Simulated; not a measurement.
Cu Kα1 powder pattern (kinematic, no thermal factors).
2θ (°) (relative intensity): 15.40 (24), 31.09 (6), 34.30 (4), 35.53 (37), 38.93 (66), 46.96 (3), 47.41 (31), 47.92 (100), 51.12 (65), 53.72 (2), 60.62 (6), 61.05 (3), 63.02 (2), 64.82 (4), 71.94 (1), 72.28 (26), 75.21 (15), 83.59 (1), 86.04 (4), 86.96 (6), 88.10 (6)

The pattern is computed from a structure relaxed with DFT PBE, scalar-relativistic, plane waves, PAW. No spin polarisation. Its elements are Be, F, Na.

Problem. Give the structure.

Solution. Na$_{2}$BeF$_{4}$.
Space group I4/mmm (No. 139). a = 3.570 Å, b = 3.570 Å, c = 11.497 Å, α = 90.00°, β = 90.00°, γ = 90.00°
```tsv
atom	site	symmetry	x	y	z
Na	4e	4mm	0.0000	0.0000	0.3540
Be	2a	4/mmm	0.0000	0.0000	0.0000
F	4e	4mm	0.5000	0.5000	0.3456
F	4c	mmm.	0.5000	0.0000	0.0000
```

A pattern alone doesn't exclude other cells with like lines; this is the one computed.

It was reached by relaxing an invented guess, and it needn't be the stable form of this composition.

Wall-clock times with 7 atoms in the input, where recorded: PBE cell relaxation, 56 s; PBE single point, 1.7 min. They ran on one thread of Intel Xeon at 2.7 GHz. The times give a sense of scale, and aren't a controlled comparison. The hosts were shared, so the times are rough. The program was a development build.
